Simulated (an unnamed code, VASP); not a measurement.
## SiC: VASP beside the unnamed code

Aim: how closely do two programs agree when they are given the same cell, functional and k mesh? The cell is generated by rule, not measured, and may not be a known phase. The cell comes out of the VASP series on this material, whose earlier steps may have relaxed, scaled or displaced it; both programs get it as it stands.

Calculated with the unnamed code; plane waves, with VASP 6.6.1 beside it; single point at PBE and band structure at PBE.

## 1. The starting structure

The structure is orthorhombic, space group Imm2 (No. 44). The conventional cell has a = 3.087 Å, b = 3.128 Å, c = 4.423 Å, α = 90.00°, β = 90.00°, γ = 90.00°. Si has 4 C at 1.90 to 1.91 Å nearest. C has 4 Si at 1.90 to 1.91 Å nearest. Farther neighbours are not listed.

As a file:

```xyz
4
Lattice="3.1277 0.0000 0.0000 0.0000 4.4232 0.0000 0.0000 0.0000 3.0872" Properties=species:S:1:pos:R:3 pbc="T T T"
Si    0.0000    0.0025    0.0000
Si    1.5639    2.2141    1.5436
C     0.0000    3.3149    1.5436
C     1.5639    1.1033    0.0000
```

## 2. VASP: single point, PBE

A single point gives forces, pressure and levels at one fixed geometry, so differences don't come from the geometry; what else differs is listed under the comparison.

Lines of VASP's logs that name or quote its potential files are left out.

The input, INCAR:

```
SYSTEM = SiC
PREC = Normal
ENCUT = 440
EDIFF = 1E-06
NELM = 120
ISMEAR = 0
SIGMA = 0.03
LREAL = .FALSE.
ALGO = Normal
GGA = PE
NBANDS = 14
LORBIT = 11
LWAVE = .FALSE.
LCHARG = .FALSE.
KPAR = 4
```

The input, POSCAR:

```
SiC
1.0
    3.1277052168      0.0000000000      0.0000000000
    0.0000000000      4.4232431367      0.0000000000
    0.0000000000      0.0000000000      3.0872337306
Si C
2 2
Direct
    0.0000000000      0.0005682569      0.0000000000
    0.5000000000      0.5005682569      0.5000000000
    0.0000000000      0.7494317431      0.5000000000
    0.5000000000      0.2494317431      0.0000000000
```

The input, KPOINTS:

```
Automatic mesh
0
Gamma
14 10 14
0 0 0
```

Potentials, in the order of the species: Si and C (PBE family, release 64).

Run with:

```bash
mpirun -np 4 vasp_std
```

Numbers of over 12 decimals in the logs are rounded to 6 here.

The program printed:

```text
[banner, memory and clock lines left out]
running    4 mpi-ranks, on    1 nodes
 distrk:  each k-point on    1 cores,    4 groups
 distr:  one band on    1 cores,    1 groups

 POSCAR found type information on POSCAR SiC
 POSCAR found :  2 types and       4 ions
 LDA part: xc-table for (Slater+PW92), standard interpolation
 POSCAR, INCAR and KPOINTS ok, starting setup
 FFT: planning ... GRIDC
 FFT: planning ... GRID_SOFT
 FFT: planning ... GRID
 WAVECAR not read
 entering main loop
       N       E                     dE             d eps       ncg     rms          rms(c)
DAV:   1     0.232230242803E+02    0.23223E+02   -0.64533E+03 10760   0.862E+02
DAV:   2    -0.310511443759E+02   -0.54274E+02   -0.49682E+02 14944   0.158E+02
DAV:   3    -0.336195134449E+02   -0.25684E+01   -0.25568E+01 14652   0.328E+01
DAV:   4    -0.336437981857E+02   -0.24285E-01   -0.24279E-01 12240   0.380E+00
DAV:   5    -0.336441418273E+02   -0.34364E-03   -0.34359E-03 14652   0.419E-01    0.120E+01
DAV:   6    -0.301882099207E+02    0.34559E+01   -0.85531E+00 13782   0.175E+01    0.538E+00
DAV:   7    -0.301300378821E+02    0.58172E-01   -0.96704E-01 13926   0.596E+00    0.243E+00
DAV:   8    -0.301148016365E+02    0.15236E-01   -0.48729E-02 12528   0.148E+00    0.545E-01
DAV:   9    -0.301135055621E+02    0.12961E-02   -0.74218E-03 14016   0.591E-01    0.130E-01
DAV:  10    -0.301137580800E+02   -0.25252E-03   -0.85515E-04 13632   0.189E-01    0.589E-02
DAV:  11    -0.301137774277E+02   -0.19348E-04   -0.11239E-04 13638   0.776E-02    0.143E-02
DAV:  12    -0.301137787162E+02   -0.12885E-05   -0.53368E-06 12852   0.166E-02    0.406E-03
DAV:  13    -0.301137791172E+02   -0.40099E-06   -0.20635E-07  8298   0.342E-03
   1 F= -.30113779E+02 E0= -.30113779E+02  d E =-.286277E-11
```

OUTCAR, selected parts (step 2):

```text
ion  position               nearest neighbor table
   1  0.000  0.001  0.000-   3 1.90   3 1.90   4 1.91   4 1.91   2 3.12   2 3.12   2 3.12   2 3.12
                             2 3.12   2 3.12   2 3.12   2 3.12
   2  0.500  0.501  0.500-   4 1.90   4 1.90   3 1.91   3 1.91   1 3.12   1 3.12   1 3.12   1 3.12
                             1 3.12   1 3.12   1 3.12   1 3.12
   3  0.000  0.749  0.500-   1 1.90   1 1.90   2 1.91   2 1.91
   4  0.500  0.249  0.000-   2 1.90   2 1.90   1 1.91   1 1.91

  LATTYP: Found a simple orthorhombic cell.
 ALAT       =     3.0872337306
 B/A-ratio  =     1.0131093042
 C/A-ratio  =     1.4327529182

 Subroutine GETGRP returns: Found  4 space group operations
 (whereof  4 operations were pure point group operations)

The static configuration has the point symmetry C_2v.

 Found    384 irreducible k-points:

   k-points           NKPTS =    384   k-points in BZ     NKDIM =    384   number of bands    NBANDS=     14

   dimension x,y,z NGX =    16 NGY =   24 NGZ =   16
   dimension x,y,z NGXF=    32 NGYF=   48 NGZF=   32

   ENCUT  =  440.0 eV  32.34 Ry    5.69 a.u.   5.35  7.57  5.28*2*pi/ulx,y,z

   NELECT =      16.0000    total number of electrons

 k-points in reciprocal lattice and weights: Automatic mesh
   0.00000000  0.00000000  0.00000000       0.001
   0.07142857  0.00000000  0.00000000       0.001
   0.14285714  0.00000000  0.00000000       0.001
   0.21428571  0.00000000  0.00000000       0.001
   0.28571429  0.00000000  0.00000000       0.001
   0.35714286  0.00000000  0.00000000       0.001
   0.42857143  0.00000000  0.00000000       0.001
   0.50000000  0.00000000  0.00000000       0.001
   0.00000000  0.10000000  0.00000000       0.001
[...]
0.42857143  0.50000000  0.50000000       0.001
   0.50000000  0.50000000  0.50000000       0.001

 average (electrostatic) potential at core
       1 -80.8050       2 -80.8050       3 -45.2352       4 -45.2352

 E-fermi :   7.9504

 k-point     1 :       0.0000    0.0000    0.0000
  band No.  band energies     occupation
    ...
      4       4.5677      2.00000
      5       4.7900      2.00000
      6       7.7121      2.00000
      7       7.7261      2.00000
      8       7.8334      2.00000
      9       9.1726      0.00000
     10      12.0550      0.00000
     11      13.5880      0.00000
     12      14.7080      0.00000
     13      14.8939      0.00000
    ...

 k-point     2 :       0.0714    0.0000    0.0000
  band No.  band energies     occupation
    ...
      4       4.1832      2.00000
      5       4.8379      2.00000
      6       7.3798      2.00000
      7       7.5898      2.00000
      8       7.8264      2.00000
      9       9.4941      0.00000
     10      12.3380      0.00000
     11      13.8179      0.00000
     12      14.6905      0.00000
     13      15.0197      0.00000
    ...

 k-point     3 :       0.1429    0.0000    0.0000
  band No.  band energies     occupation
    ...
      4       3.3676      2.00000
      5       4.9797      2.00000
      6       6.5670      2.00000
      7       7.1945      2.00000
      8       7.7984      2.00000
      9      10.1119      0.00000
     10      13.2074      0.00000
     11      14.2285      0.00000
     12      14.6869      0.00000
     13      15.1362      0.00000
    ...

  Total       -1.6512173     -1.3002966     -0.0252325      0.0000000      0.0000000      0.0000000
  in kB      -61.9410657    -48.7771992     -0.9465313      0.0000000      0.0000000      0.0000000
  external PRESSURE =     -37.2215987 kB  Pullay stress =       0.0000000 kB

  energy-cutoff  :      440.00
  volume of cell :       42.71
      direct lattice vectors                 reciprocal lattice vectors
     3.127705217  0.000000000  0.000000000     0.319723225  0.000000000  0.000000000
     0.000000000  4.423243137  0.000000000     0.000000000  0.226078461  0.000000000
     0.000000000  0.000000000  3.087233731     0.000000000  0.000000000  0.323914574

 POSITION                                       TOTAL-FORCE (eV/Angst)
 -----------------------------------------------------------------------------------
      0.00000      0.00251      0.00000         0.000000     -0.002739      0.000000
      1.56385      2.21414      1.54362         0.000000     -0.002739      0.000000
      0.00000      3.31492      1.54362         0.000000      0.002739      0.000000
      1.56385      1.10330      0.00000        -0.000000      0.002739      0.000000
 -----------------------------------------------------------------------------------
    total drift:                                0.000000     -0.000160     -0.000000

  FREE ENERGIE OF THE ION-ELECTRON SYSTEM (eV)
  ---------------------------------------------------
  free  energy   TOTEN  =       -30.1137791172 eV

  energy  without entropy=      -30.1137791172  energy(sigma->0) =      -30.11377912

 total charge
# of ion       s       p       d       tot
------------------------------------------
    1        0.705   0.948   0.000   1.654
    2        0.705   0.948   0.000   1.654
    3        0.836   1.680   0.000   2.517
    4        0.836   1.680   0.000   2.517
--------------------------------------------------
tot          3.083   5.257   0.000   8.340

[... 3 further parts left out ...]
```

The run ends at a pressure of -3.72 GPa, with forces up to 0.0027 eV/Å.

## 3. The unnamed code: single point, PBE

The unnamed code runs on its default PAW (the set named soft_2) files.

The same cell, functional, mesh and smearing now go to the unnamed code, which takes its cutoff from its data sets.

The input, input.yaml:

```yaml
crystal:
  lattice:
    - [3.1277052168, 0.0, 0.0]
    - [0.0, 4.4232431367, 0.0]
    - [0.0, 0.0, 3.0872337306]
  atoms:
    - { symbol: Si, position: [0.0, 0.0005682569, 0.0] }
    - { symbol: Si, position: [0.5, 0.5005682569, 0.5] }
    - { symbol: C, position: [0.0, 0.7494317431, 0.5] }
    - { symbol: C, position: [0.5, 0.2494317431, 0.0] }
hamiltonian:
  xc: pbe
  pseudopotentials: { kind: paw }
kpoints:
  mp_grid: { grid: [14, 10, 14] }
scf:
  occupations: { method: gaussian, width: 0.03 }
  n_extra_bands: 5
output:
  forces: true
  stress: true
  eigenvalues: true
  write_density: true
  write_potential: true
  elf: true
  volumetric_format: npy
```

Run with:

```bash
dft run input.yaml --threads 8 --pin off --max-ram 18432MiB --backend cpu --events-out ev --progress --plain --runs-dir out
```

The program printed:

```text
scf.n_extra_bands = 5 over 8 filled bands (N_el = 16.0): the run solves 13 bands
Engine: dft, aarch64-unknown-linux-gnu
Pseudopotentials: kind: paw
Pseudopotential: Si, paw, valence charge 4, recommended cutoff 420 eV (normal), Si.paw
Pseudopotential: C, paw, valence charge 4, recommended cutoff 420 eV (normal), C.paw
Functional definition: PBE
  parameter kappa = 0.804
  parameter beta = 0.066725
  exchange = pbe_x(kappa = kappa, mu = beta*pi^2/3)
  correlation = pbe_c(beta = beta)
Crystal: 4 atoms, lattice volume = 42.711 Å³
Basis set: ecut = 420 eV, 843 PW (Γ), exchange–correlation on 48×60×48 points (8 copies of the dense FFT grid, shifted against one another)
Bands: 13, of which v1, the nominal top of the filled ones, is band 8 counted from 1 (7 counted from 0)
Symmetry: 8 space group operations
Space group: Imm2 (ITA 44), of the structure as read, at distance tolerance 3.5e-5 Å
k-points: 384 of 1960 (time reversal used)
Non-local potential: Si, projectors of the file, l = 0: 2, l = 1: 2, l = 2: 2
Non-local potential: C, projectors of the file, l = 0: 2, l = 1: 2, l = 2: 1
PAW form: soft (Blöchl's): semilocal exchange-correlation on the pseudo side does not see the compensation charge
PAW one-centre angular grid: Si, 110 points (default); XC on 64 Gauss nodes
PAW one-centre angular grid: C, 110 points (default); XC on 64 Gauss nodes
Initial density: superposition of atomic densities (neutral atoms: chi_scale 0, normalization atom), corrected by the library's trained network
Initial wavefunctions: pseudopotential atomic-orbital guess
Functional: x = pbe(κ = 0.804, μ = 0.219515), c = pbe(β = 0.066725)
SCF iter   1: F=—  HF=-1774.306700 eV  |F-HF|=—  |Δ(HF+E_count)|=         —  Δρ=2.53e-3  dr2=3.00e-3  ethr=1.77e-3  ⟨swp⟩=5.8  Hψ=33188  notcnv=0
preconditioner: auto → none  [insulator: Δε(μ)=1.266 eV  Ē_g=12.312 eV  σ=0.030 eV  W_gap=1.00  n_scr=6 (ndim 8)  ℏωp=22.7 eV  f_vac=0.000  D(μ)=0.00/eV (n_scr^D=0)  ε∞_Penn≈4.4]
SCF iter   2: F=—  HF=-1774.306590 eV  |F-HF|=—  |Δ(HF+E_count)|=   1.10e-4  Δρ=9.25e-4  dr2=2.54e-4  ethr=1.88e-5  ⟨swp⟩=2.3  Hψ=11486  notcnv=0  defer=113
SCF iter   3: F=—  HF=-1774.306589 eV  |F-HF|=—  |Δ(HF+E_count)|=   8.37e-7  Δρ=3.66e-4  dr2=1.66e-5  ethr=1.59e-6  ⟨swp⟩=2.0  Hψ=7006  notcnv=0  defer=113
SCF iter   4: F=—  HF=-1774.306649 eV  |F-HF|=—  |Δ(HF+E_count)|=   6.02e-5  Δρ=4.21e-5  dr2=6.36e-7  ethr=1.04e-7  ⟨swp⟩=2.0  Hψ=7488  notcnv=0  defer=113
iter 5 did not close the SCF: its close was put off for the readings that it lacked (scf_convergence_deferred on its scf_iter line)
SCF iter   5: F=-1774.306649 eV  HF=-1774.306649 eV  |F-HF|=7.08e-9  |Δ(HF+E_count)|=   3.39e-7  Δρ=3.88e-6  dr2=3.04e-9  ethr=3.97e-9  ⟨swp⟩=2.0  Hψ=7563  notcnv=0  defer=113
SCF iter   6: F=-1774.306649 eV  HF=-1774.306649 eV  |F-HF|=1.84e-10  |Δ(HF+E_count)|=   8.07e-9  Δρ=5.49e-7  dr2=5.79e-11  ethr=1.90e-11  ⟨swp⟩=8.2  Hψ=32177  notcnv=0
SCF 1 converged in 6 iterations: F = -1774.306649 eV  dr2 = 5.79e-11
  greatest PAW one-centre occupation: 0.642 electrons in one spin orbital (limit 2), on the C atom at site 3 (counted from 0), in its partial waves of l = 0
SCF converged after 6 iterations
Free energy (F): -1774.306649 eV
Harris-Foulkes:  -1774.306649 eV  (|F-HF|=1.84e-10)
Internal energy: -1774.306649 eV  (E = F + TS)
E sigma→0 (E₀):  -1774.306649 eV
Fermi energy:    9.808547 eV
--- Per-component energies (eV) ---
  E_band       = 52.412452
  E_kinetic    = 268.066173
  E_local      = -212.662464  (includes V_loc(G=0)·N_el)
  E_nonlocal   = 102.933451
  E_hartree    = 64.738378
  E_xc         = -209.886515
  E_vxc        = -217.280604  (∫ρ·V_xc dr)
  E_paw        = -1223.887584  (= ΣΔE_a)
  E_vpaw       = -18.120869  (= ΣTr[D̂ρ^β])
  E_aug_tail   = 0.000024  (compensation charges beyond the density's cutoff)
  E_ewald      = -563.608112
  E_smearing   = -0.000000  (= −TS)
  E_closure    = 0.000000  (closes the sum)
  Σ components = -1774.306649   (vs F -1774.306649, Δ=0.00e0)
--- Forces (eV/Å), atoms counted from 1 ---
  atom   1  Si     0.00000000    -0.00269904     0.00000000
  atom   2  Si     0.00000000    -0.00269904     0.00000000
  atom   3  C      0.00000000     0.00269765    -0.00000000
  atom   4  C      0.00000000     0.00269765    -0.00000000
  max |Σ_I F_I| component: 2.77e-6 eV/Å
--- Stress (GPa, compression-positive) ---
       -5.878120       0.000000       0.000000
        0.000000      -4.553543       0.000000
        0.000000       0.000000       0.201460
  P = ⅓ Tr σ = -3.4101 GPa (-34.101 kbar)
--- Band table (eV; the first three rows and the last of 384) ---
  k-point 0: bands = [... 4 lower, 6.1193, 9.0435, 9.0565, 9.1623, 10.5048, 13.3878, 14.9019, 16.0406, ... 1 higher]
  k-point 1: bands = [... 4 lower, 5.9479, 8.8273, 8.9294, 9.0387, 10.7829, 13.7327, 15.0400, 16.0843, ... 1 higher]
  k-point 2: bands = [... 4 lower, 6.0966, 8.0054, 8.5569, 9.0166, 11.3076, 14.7296, 15.3036, 16.1622, ... 1 higher]
  k-point 383: bands = [... 4 lower, 4.2505, 4.2505, 4.5245, 4.5245, 14.1936, 14.1936, 18.1461, 18.1461, ... 1 higher]
```

Wall time 6.8 s (8 threads of Arm Neoverse N1, shared host); peak memory 0.57 GiB.

In the SCF lines HF is the Harris–Foulkes energy and dr2 the Hartree energy of the density residual, in eV; the loop may stop once dr2 is under the threshold and the program's other checks hold. Hψ counts applications of the Hamiltonian.

The run ends at a pressure of -3.41 GPa, with forces up to 0.0027 eV/Å.

## 4. Differences

Known differences besides the PAW data sets themselves: the cutoff is 420 eV in the unnamed code and 440 eV in VASP (PREC = Normal); VASP leaves aspherical gradient terms in its spheres out (LASPH is not set), the unnamed code keeps them. Total energies have different zeros and are not compared.

Both answers:

| quantity | unnamed code | VASP | difference |
| --- | --- | --- | --- |
| pressure (GPa) | -3.41 | -3.72 | +0.31 |
| gap on the k mesh (eV) | 1.293 | 1.290 | +0.003 |

The unnamed code's pressure holds a Pulay correction of 0.28 GPa; VASP's holds none.

[end of part 1 of 2]

[Lines on the potential files, build, host, timing and source positions are cut from VASP's logs without a mark.]

[Logs are printed without paths, hosts, clocks, repeated set-up lines and the standing remarks that a program may print on its own settings, such as how far it seeks lower states.]

[Hosts, paths, dates, database ids (printed as entryN), source tags and the programs' standing remarks are cut or masked in the printed files.]
